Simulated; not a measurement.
# ThN (PbO type): response to moved atoms and strain

How does ThN (PbO type) push back when it is distorted? Each run changes the relaxed cell in one way. This structure was made by substitution into a known type, so it needn't be the compound's stable form.

Computed with an electronic-structure code (DFT PBEsol, scalar-relativistic, plane waves, PAW, unless a step's input says otherwise).

## (1) The structure to begin with

The structure is tetragonal, space group P4/nmm (No. 129). Conventional cell: a = 4.113 Å, b = 4.113 Å, c = 5.882 Å, α = 90.00°, β = 90.00°, γ = 90.00°. Around Th (site symmetry 4mm) lie 4 N at 2.33 Å. N (site symmetry -4m2) has 4 Th at 2.33 Å as nearest neighbours.

Structure file:

```cif
data_structure
_symmetry_space_group_name_H-M 'P 1'
_symmetry_Int_Tables_number 1
_cell_length_a 4.1127
_cell_length_b 4.1127
_cell_length_c 5.8818
_cell_angle_alpha 90.000
_cell_angle_beta 90.000
_cell_angle_gamma 90.000
_cell_volume 99.49
loop_
_atom_site_label
_atom_site_type_symbol
_atom_site_fract_x
_atom_site_fract_y
_atom_site_fract_z
_atom_site_occupancy
Th1 Th 0.50000 0.00000 0.18667 1
Th2 Th 0.00000 0.50000 0.81333 1
N1 N 0.00000 0.00000 0.00000 1
N2 N 0.50000 0.50000 0.00000 1
```

This cell comes from an earlier session at PBEsol: 24.871 Å³/atom at 0.00 GPa, on a 8×8×6 mesh.

The changes: atom 2 (Th) moved 0.2 Å along z; strain e2 = -0.02, atoms carried along.

## (2) Atom 2 (Th) moved 0.2 Å along z

Contents of input.yaml:

```yaml
crystal:
  lattice:
    - [4.1126548891, 0.0, 0.0]
    - [0.0, 4.1126548891, 0.0]
    - [0.0, 0.0, 5.8818408767]
  atoms:
    - { symbol: Th, position: [0.5, 0.0, 0.1866709051] }
    - { symbol: Th, position: [0.0, 0.5, 0.8473320549] }
    - { symbol: "N", position: [0.0, 0.0, 0.0] }
    - { symbol: "N", position: [0.5, 0.5, 0.0] }
basis:
  ecutwfc: 420
  ecutrho_ratio: 4
kpoints:
  mp_grid: { grid: [8, 8, 6] }
hamiltonian:
  xc: pbesol
scf:
  occupations: { method: gaussian, width: 0.05 }
output:
  forces: true
  stress: true
  eigenvalues: true
  write_density: true
  write_potential: true
  elf: true
  volumetric_format: npy
```

Run with:

```bash
$ dft run input.yaml --threads 4 --pin off --max-ram 4096MiB --backend cpu --events-out ev --progress --plain --runs-dir out
```

Standard output, shortened:

```text
Warning: RAYON_NUM_THREADS=4 ignored (pool sized by the plan → 4); use --threads N
[...]
Pseudopotentials: kind: paw
Pseudopotential: Th, paw, valence charge 12, recommended cutoff 420 eV (normal), Th.paw
Pseudopotential: N, paw, valence charge 5, recommended cutoff 420 eV (normal), N.paw
Functional definition: PBEsol
[...]
Crystal: 4 atoms, lattice volume = 99.485 Å³
Basis set: ecut = 420 eV, 1923 PW (Γ), exchange–correlation on 60×60×80 points (8 copies of the dense FFT grid, shifted against one another)
Bands: 21, of which v1, the nominal top of the filled ones, is band 17 counted from 1 (16 counted from 0)
Symmetry: 8 space group operations
Space group: P4mm (ITA 99), of the structure as read, at distance tolerance 4.6e-5 Å
k-points: 60 of 384 (time reversal used)
[...]
SCF iter   1: F=—  HF=-26874.477233 eV  |F-HF|=—  |Δ(HF+E_count)|=         —  Δρ=9.96e-3  dr2=1.39e-1  ethr=1.77e-3  ⟨swp⟩=6.2  Hψ=6426  notcnv=0
[...]
SCF iter   8: F=-26874.451817 eV  HF=-26874.451817 eV  |F-HF|=2.56e-9  |Δ(HF+E_count)|=   2.31e-8  Δρ=2.80e-6  dr2=1.26e-8  ethr=2.94e-10  ⟨swp⟩=13.8  Hψ=10954  notcnv=0
[...]
SCF converged after 8 iterations
Free energy (F): -26874.451817 eV
[...]
E sigma→0 (E₀):  -26874.449576 eV
Entropy (-TS):   -0.004481 eV (-1.120 meV/atom)
Fermi energy:    10.846689 eV
[...]
--- Forces (eV/Å), atoms counted from 1 ---
  atom   1  Th     0.00000000     0.00000000     1.42082375
  atom   2  Th    -0.00000000     0.00000000    -3.11533185
  atom   3  N      0.00000000    -0.00000000     0.84728710
  atom   4  N      0.00000000     0.00000000     0.84728710
[...]
--- Stress (GPa, compression-positive) ---
        8.557622      -0.000000       0.000000
       -0.000000       8.557622      -0.000000
        0.000000      -0.000000       5.119984
  P = ⅓ Tr σ = 7.4117 GPa (74.117 kbar)
--- Band table (eV; the first three rows and the last of 60) ---
  k-point 0: bands = ["-28.7368", "-28.0810", "-8.2016", "-7.2772", "-7.2772", "-6.1571", "-6.1571", "-6.0865", "-4.0516", "-1.9177", "5.3396", "6.2288", "7.0306", "7.0306", "7.6986", "7.6986", "9.0676", "11.5758", "12.1507", "12.6510", "13.0586"]
[...]
```

It took 5.7 s on 4 threads of Arm Neoverse V1, shared host; peak memory 0.43 GiB.

Read off: volume 24.871 Å³/atom, pressure 7.41 GPa, a metal on this mesh.

Forces on the atoms, as numbers:

```csv
atom,x (eV/Å),y (eV/Å),z (eV/Å)
Th1,0.000,0.000,1.421
Th2,0.000,0.000,-3.115
N3,0.000,0.000,0.847
N4,0.000,0.000,0.847
```

Density in a lattice plane of the grid's cell (edges 4.11 and 5.88 Å, at 0.000 of the third edge), which holds Th and N.

Ten even steps from '0' (0.03 e/Å³) to '9' (3.57 e/Å³):
```
9741000000000147
4321000000000123
1100000000000001
0000000000000000
0000000000000000
0000000000000000
0000000000000000
0000000000000000
0000000000000000
0000000000000000
0000000000000000
0000000000000000
0000011222110000
0000123444321000
0000134323431000
0000233212332000
1111233222332111
4321134444431123
9742112343211247
9962101111101269
```
Columns run along the first of these edges and rows up along the second, over one cell in 16 and 20 even steps from the bottom left corner. Atoms in the plane (fractional): Th at (0.50, 0.19), N at (0.00, 0.00).

ELF in the same plane.

Ten even steps from ' ' (0.01) to '@' (0.86):
```
==**@@@@**::..::::::..::**@@@@**
@@@@@@%%**::          ::**%%@@@@
%%%%%%**==::          ::==**%%%%
++++==--::..          ..::--==++
::::..........................::
..    ........::::::........    
........::::::------::::::......
::------------------------------
++++====----::::::::::----====++
++++==--::....      ....::--==++
====--::..................::--==
::::......::--======--::......::
....  ..--**%%%%%%%%%%**--..  ..
      ::++%%@@@@%%@@@@%%++::    
::....::##@@%%--..--%%@@##::....
++==::::##%%++      ++%%##::::==
%%##++--**%%**..  ..**%%**--++##
@@@@%%====##%%##**##%%##====%%@@
==**%%##==++%%@@@@@@%%++==##%%**
  --%%%%++::==**%%**==::++%%%%--
```
Columns run along the first of these edges and rows up along the second, over one cell in 16 and 20 even steps from the bottom left corner. Atoms in the plane (fractional): Th at (0.50, 0.19), N at (0.00, 0.00).

Both are smooth fields of the valence electrons: close to the nuclei they are not physical.

The highest ELF values outside the cores: 0.83 beside N, off the lines to its neighbours, 0.7 Å from N; 0.82 in the shell around N, 0.7 Å from N; 0.71 between the atoms, 2.6 Å from Th.

## (3) Strain e2 = -0.02, atoms carried along

Contents of input.yaml:

```yaml
crystal:
  lattice:
    - [4.1126548891, 0.0, 0.0]
    - [0.0, 4.0304017913, 0.0]
    - [0.0, 0.0, 5.8818408767]
  atoms:
    - { symbol: Th, position: [0.5, 0.0, 0.1866709051] }
    - { symbol: Th, position: [0.0, 0.5, 0.8133290949] }
    - { symbol: "N", position: [0.0, 0.0, 0.0] }
    - { symbol: "N", position: [0.5, 0.5, 0.0] }
basis:
  ecutwfc: 420
  ecutrho_ratio: 4
kpoints:
  mp_grid: { grid: [8, 8, 6] }
hamiltonian:
  xc: pbesol
scf:
  occupations: { method: gaussian, width: 0.05 }
output:
  forces: true
  stress: true
  eigenvalues: true
```

Run with:

```bash
$ dft run input.yaml --threads 4 --pin off --max-ram 4096MiB --backend cpu --events-out ev --progress --plain --runs-dir out
```

Standard output, shortened:

```text
Warning: RAYON_NUM_THREADS=4 ignored (pool sized by the plan → 4); use --threads N
[...]
[... 4 set-up lines as earlier in the session ...]
[...]
Crystal: 4 atoms, lattice volume = 97.495 Å³
Basis set: ecut = 420 eV, 1891 PW (Γ), exchange–correlation on 60×54×80 points (8 copies of the dense FFT grid, shifted against one another)
Bands: 21, of which v1, the nominal top of the filled ones, is band 17 counted from 1 (16 counted from 0)
[... 1 set-up line as earlier in the session ...]
Space group: Pmmn (ITA 59), of the structure as read, at distance tolerance 4.6e-5 Å
k-points: 100 of 384
[...]
SCF iter   1: F=—  HF=-26874.749973 eV  |F-HF|=—  |Δ(HF+E_count)|=         —  Δρ=7.57e-3  dr2=4.91e-2  ethr=1.77e-3  ⟨swp⟩=5.9  Hψ=10629  notcnv=0
[...]
SCF converged after 7 iterations
Free energy (F): -26874.745439 eV
[...]
E sigma→0 (E₀):  -26874.742023 eV
Entropy (-TS):   -0.006832 eV (-1.708 meV/atom)
Fermi energy:    11.087619 eV
[...]
--- Forces (eV/Å), atoms counted from 1 ---
  atom   1  Th     0.00000000     0.00000000     0.48751002
  atom   2  Th     0.00000000     0.00000000    -0.48751002
  atom   3  N      0.00000000     0.00000000     0.15184906
  atom   4  N      0.00000000     0.00000000    -0.15184906
[...]
--- Stress (GPa, compression-positive) ---
        1.617162       0.000000       0.000000
        0.000000       4.645820       0.000000
        0.000000       0.000000       1.881073
  P = ⅓ Tr σ = 2.7147 GPa (27.147 kbar)
--- Band table (eV; the first three rows and the last of 100) ---
  k-point 0: bands = ["-28.2520", "-28.0688", "-7.9116", "-6.7365", "-6.7214", "-5.8910", "-5.8603", "-5.8307", "-3.3198", "-1.4510", "5.6758", "6.5729", "7.1155", "7.1872", "8.2389", "8.2814", "9.3444", "12.2223", "12.4130", "12.8858", "13.3390"]
[...]
```

Wall time 4.6 s (4 threads of Arm Neoverse V1, shared host); peak memory 0.5 GiB.

Read off: volume 24.374 Å³/atom, pressure 2.71 GPa, metallic.

Forces on the atoms, as numbers:

```csv
atom,x (eV/Å),y (eV/Å),z (eV/Å)
Th1,0.000,0.000,0.488
Th2,0.000,0.000,-0.488
N3,0.000,0.000,0.152
N4,0.000,0.000,-0.152
```

## (4) The distortions side by side

| change | change of free energy (meV/atom) | largest force (eV/Å) | largest change of stress (GPa) |
| --- | --- | --- | --- |
| atom 2 (Th) moved 0.2 Å along z | 80.48 | 3.115 | 8.56 |
| strain e2 = -0.02, atoms carried along | 7.08 | 0.488 | 4.65 |

Moving atom 2 by 0.20 Å meets a restoring force of 3.115 eV/Å along the move, a force constant of about 15.6 eV/Å². The strain e2 = -0.02 changes that stress component by +4.65 GPa (compression positive), a ratio of 233 GPa; that is a secant over a finite strain with the atoms carried along, not the elastic constant. No change lowers the energy by more than 0.5 meV/atom; other distortions weren't tried. Spin–orbit coupling is left out, though the cell holds Th; in elements this heavy it can shift levels and gaps by tenths of an eV. No dispersion term is included, so distances between weakly bound layers or units are the least certain numbers.
